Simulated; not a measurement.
Level of theory: DFT PBE, scalar-relativistic, plane waves, PAW. Settings: cutoff 420 eV, Γ-centred meshes spaced at most about 0.3 Å⁻¹, and about 0.25 Å⁻¹ or finer for metals (2π included), Gaussian smearing. No spin polarisation.

These are static total energies at zero pressure.

Question: Which of these relaxed structures of InGaN2 is the lowest in energy?
A.

```cif
data_structure
_symmetry_space_group_name_H-M 'R-3m:H'
_symmetry_Int_Tables_number 166
_cell_length_a 3.1751
_cell_length_b 3.1751
_cell_length_c 15.6265
_cell_angle_alpha 90.000
_cell_angle_beta 90.000
_cell_angle_gamma 120.000
_cell_volume 136.43
loop_
_atom_site_label
_atom_site_type_symbol
_atom_site_symmetry_multiplicity
_atom_site_Wyckoff_symbol
_atom_site_fract_x
_atom_site_fract_y
_atom_site_fract_z
_atom_site_occupancy
In1 In 3 b 0.66667 0.33333 0.83333 1
Ga1 Ga 3 a 0.00000 0.00000 0.00000 1
N1 N 6 c 0.33333 0.66667 0.92455 1
```

B.

```cif
data_structure
_symmetry_space_group_name_H-M 'P4/mmm'
_symmetry_Int_Tables_number 123
_cell_length_a 3.2038
_cell_length_b 3.2038
_cell_length_c 4.5177
_cell_angle_alpha 90.000
_cell_angle_beta 90.000
_cell_angle_gamma 90.000
_cell_volume 46.37
loop_
_atom_site_label
_atom_site_type_symbol
_atom_site_symmetry_multiplicity
_atom_site_Wyckoff_symbol
_atom_site_fract_x
_atom_site_fract_y
_atom_site_fract_z
_atom_site_occupancy
In1 In 1 c 0.50000 0.50000 0.00000 1
Ga1 Ga 1 b 0.00000 0.00000 0.50000 1
N1 N 1 a 0.00000 0.00000 0.00000 1
N2 N 1 d 0.50000 0.50000 0.50000 1
```

Answer: A. The other, B, lies 56 meV/atom higher. Forms: A R-3m; B P4/mmm. Counting N atoms around Ga and In (those within 1.25 times the shortest such distance or 1.15 times the sum of covalent radii): A has In 6, Ga 6; B has In 6, Ga 6. Both come from invented guesses. The lowest form computed isn't among them: it has the chalcopyrite type, space group I-42d (No. 122), 13.7 Å³/atom and lies 0.37 eV/atom below the best shown. Even the lowest of the cells shown lies +0.24 eV/atom against the elements.

Cells relaxed within their symmetry can be saddle points. Some types were kept out of the candidates beforehand, so the set may lack a known form.
